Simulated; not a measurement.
Structure: an ordered 8-atom cell of Al3InSb4 on the zincblende lattice (Amm2), at its r2SCAN minimum. It is orthorhombic, Amm2 (No. 38); conventional cell a = 4.434 Å, b = 8.868 Å, c = 12.531 Å, 30.79 Å³ an atom. Al has 4 Sb at 2.69–2.71 Å; Al has 4 Sb at 2.66–2.71 Å; In has 4 Sb at 2.78–2.80 Å; Sb has 4 Al at 2.71 Å; Sb has 3 Al at 2.68–2.69 Å and 1 In at 2.80 Å; Sb has 2 Al at 2.66 Å and 2 In at 2.78 Å.

```xyz
8
Lattice="4.4342 0.0000 0.0000 0.0000 4.4338 6.2654 0.0000 -4.4338 6.2654" Properties=species:S:1:pos:R:3 pbc="T T T"
Al    0.0000    0.0000    0.0025
Al    2.2171   -2.2107    3.1340
Al    2.2171    2.2107    3.1340
In    0.0000    0.0000    6.2572
Sb    2.2171    0.0000    1.5649
Sb    0.0000   -2.2919    4.6463
Sb    0.0000    2.2919    4.6463
Sb    2.2171    0.0000    7.9417
```

4 runs of the program on this cell differ in the functional (and in the settings that go with it). Levels are in eV from each run's valence top; v1 is the last filled band, c1 the first empty one.

Run A, mean stress -0.2 GPa (compression positive):
```tsv
point	v2	v1	c1	c2
Γ	-0.08	0.00	1.47	1.64
Y	-1.31	-0.87	2.10	2.19
C₀	-1.37	-0.58	2.43	2.49
Z	-1.30	-1.00	2.82	3.12
```

Run B, mean stress +1.3 GPa (compression positive):
```tsv
point	v2	v1	c1	c2
Γ	-0.08	0.00	0.85	0.87
Y	-1.20	-0.80	1.52	1.61
C₀	-1.26	-0.54	1.83	1.88
Z	-1.19	-0.93	2.15	2.43
```

Run C, mean stress 0.0 GPa (compression positive):
```tsv
point	v2	v1	c1	c2
Γ	-0.08	0.00	1.18	1.40
Y	-1.26	-0.84	1.77	1.88
C₀	-1.32	-0.56	2.12	2.16
Z	-1.25	-0.97	2.49	2.75
```

Run D, mean stress -0.3 GPa (compression positive):
```tsv
point	v2	v1	c1	c2
Γ	-0.08	0.00	2.11	2.27
Y	-1.34	-0.90	2.74	2.83
C₀	-1.41	-0.59	3.08	3.13
Z	-1.33	-1.02	3.48	3.78
```

**Question.** Match the runs to PBE, r2SCAN, HSE06, PBE0.

**Answer.** A is HSE06, B is PBE, C is r2SCAN, D is PBE0. In order of the gap: PBE 0.85, r2SCAN 1.16, HSE06 1.46, PBE0 2.09 eV.

The cell comes from a prototype generator: it can be a known phase or a hypothetical one. Spin polarisation is off.

Spin-orbit coupling is left out, which matters wherever the heavy atoms make up the band edges.

The program warns that its thresholds are loose for a hybrid's stress.

The meshes of the hybrids are coarse, so their gaps aren't converged to the digits shown.

Wall time of the runs with 8 atoms in the input: PBE band structure, 6.5 s; r2SCAN single point, 7.1 s; PBE relaxation, 10 s; r2SCAN relaxation, 26 s; PBE0 single point, 55 s; HSE06 single point, 58 s. They ran on 4 threads of AMD EPYC 9R45 (Zen 5). Launch command: `dft run input.yaml --threads 4 --pin off --max-ram 6451MiB --backend cpu --events-out ev --progress --plain --runs-dir out`. The times give a sense of scale, and aren't a controlled comparison. The hosts were shared, and the program was a development build.
